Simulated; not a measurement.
## Relaxing sodium (hcp)

Theory: DFT, PBEsol, plane waves (420 eV) with PAW, scalar-relativistic. The PAW files were generated under PBE, with cores re-solved for the functional.

k-point mesh 10×10×5, Fermi-Dirac smearing 0.1 eV, no spin polarisation. Cell and atoms relax.

Starting structure:

```yaml
crystal:
  lattice:
    - [3.7640418302, 0.0, 0.0]
    - [-1.8820209151, 3.2597558458, 0.0]
    - [0.0, 0.0, 6.1466803087]
  atoms:
    - { symbol: Na, position: [0.3333333333, 0.6666666667, 0.25] }
    - { symbol: Na, position: [0.6666666667, 0.3333333333, 0.75] }
hamiltonian:
  xc: pbesol
  pseudopotentials:
    kind: paw
    paw:
      Na: "pseudopotentials/Na.paw"
basis:
  ecutwfc: 420
  fft_grid_basis: typed
kpoints:
  mp_grid: { grid: [10, 10, 5], shift: [0, 0, 0] }
magnetization:
  spin_polarized: false
scf:
  occupations: { method: fermi_dirac, width: 0.1 }
relax:
  max_steps: 60
  f_tol: 0.01
  cell: {}
output:
  write_density: true
  write_potential: true
  elf: true
  volumetric_format: npy
```

**Question.** What cell does the relaxation end in?

**Answer.** P6_3/mmc with a = 3.720 Å, c = 6.075 Å (c/a = 1.633); 36.40 Å³ per atom against 37.71 at the start (-3.5 %).

**Question.** How much energy does the relaxation gain?

**Answer.** 1.0 meV per atom.

Path of the relaxation (the plane waves are chosen anew near the end, which can shift the energy a little):

| step | E − E(final) (meV/atom) | V (Å³/atom) | P (GPa) | max force (eV/Å) |
| --- | --- | --- | --- | --- |
| 0 | 0.99 | 37.709 | -0.25 | 0.000 |
| 1 | 0.64 | 37.461 | -0.20 | 0.000 |
| 2 | -0.01 | 36.402 | 0.01 | 0.000 |
| 3 | 0.00 | 36.402 | 0.01 | 0.000 |

Cost: the PBEsol relaxation behind this (2 atoms in its input) took 4 s of wall time on 2 threads of Intel Xeon Platinum 8375C (Ice Lake). The command was `dft run input.yaml --threads 2 --pin off --max-ram 5120MiB --backend cpu --events-out ev --progress --plain --runs-dir out`. The host was shared with other jobs. The program was a development build.
